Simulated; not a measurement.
Calculated 17O NMR of the central transition for TeO2

Cell: a COD entry whose atoms were relaxed with PBE, the cell held.

Space group P4_12_12 (No. 92); a = 4.8122, c = 7.6157 Å.

| site | Wyckoff | site symmetry | x | y | z |
| --- | --- | --- | --- | --- | --- |
| Te | 4a | ..2 | 0.0207 | 0.0207 | 0.0000 |
| O | 8b | 1 | 0.1374 | 0.2531 | 0.1908 |

One atom of each set is listed.

The numbers come from a DFT calculation (PBE, plane waves and PAW, with spin–orbit coupling, 420 eV cutoff, Γ-centred 4×4×3 k-points, Fermi–Dirac smearing 0.02 eV).

17O has I = 5/2 and Q = -25.58 mb (Pyykkö 2018); at 18.8 T its Larmor frequency is ν₀ = 108.6 MHz. Only the quadrupole interaction is simulated: positions count from each site's isotropic chemical shift, and J coupling is left out, as are shift anisotropy and dipolar coupling, which fast spinning averages.

(1) What does the 17O spectrum (fast magic-angle spinning) show for each site?

Answers

(1) 

```csv
site,first shell,C_Q (MHz),η,P_Q (MHz),δ_QIS (ppm),breadth (kHz)
O,"2 Te at 1.92–2.14 Å, angle 137°",-7.63,0.49,7.93,-32.0,8.07
```

δ_QIS = −(ν_Q²/30ν₀²)[I(I+1) − 3/4](1 + η²/3) × 10⁶ ppm with ν_Q = 3|C_Q|/[2I(2I−1)]; it falls as 1/B₀² in ppm, and the breadth as 1/B₀ in kHz.

At O V_zz points along the shorter of its two bonds, to Te (within 11°).

The run behind this (12 atoms in its input) took 2.6 min (wall time) on one thread of Arm Neoverse V2. Launch command: `dft run input.yaml --threads 1 --pin off --max-ram 2560MiB --backend cpu --events-out ev --progress --plain --runs-dir out`. The host was shared, and the program was a development build.
